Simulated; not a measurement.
SnI2 built on the fluorite prototype, relaxed with r2SCAN: space group Fm-3m (No. 225), cubic; conventional cell a = 7.829 Å, 39.99 Å³ an atom. Around Sn lie 8 I at 3.39 Å; around I lie 4 Sn at 3.39 Å. One-shot G0W0@PBE on a 4×4×4 mesh (contour deformation, no spin-orbit coupling), from a PBE gap of 1.444 eV over the mesh points (the G0W0 gap is indirect on the mesh); the number N of bands summed and the screening cutoff rise together. (Calculated; spin-unpolarised; the phase may be known or hypothetical.)

```csv
N,cutoff (eV),1000/N,G0W0 gap (eV)
218,80,4.587,1.998
475,140,2.105,2.099
```

Q: Lay a straight line in 1000/N through these rows.

A: The slope is -0.0407 eV per unit of 1000/N and the intercept 2.185 eV.

Q: Predict the gap at N = 852 (210 eV).

A: 2.185 + (-0.0407) × 1.174 = 2.137 eV; the run gives 2.155 eV, +0.018 eV from the line.

Q: With that run's result added, what limit do the last two rows suggest?

A: Their slope is (2.155 − 2.099)/(1.174 − 2.105) = -0.0602, which meets 1/N = 0 at 2.23 eV, against 2.185 eV from the first line. The slope steepens, so 1/N isn't yet asymptotic and the true limit probably lies higher still; the k mesh isn't extrapolated.

No spin-orbit coupling is included; it can move band edges with weight on the heavy atoms by tenths of an eV.

Run times: 3 timed runs behind this (inputs of 3 atoms) took 31 s to 13 min of wall time each, on 2 threads of Arm Neoverse V2. Launch command: `dft run input.yaml --threads 2 --pin off --max-ram 3686MiB --backend cpu --events-out ev --progress --plain --runs-dir out`. The hosts were shared, so the times are rough. The program was a development build.
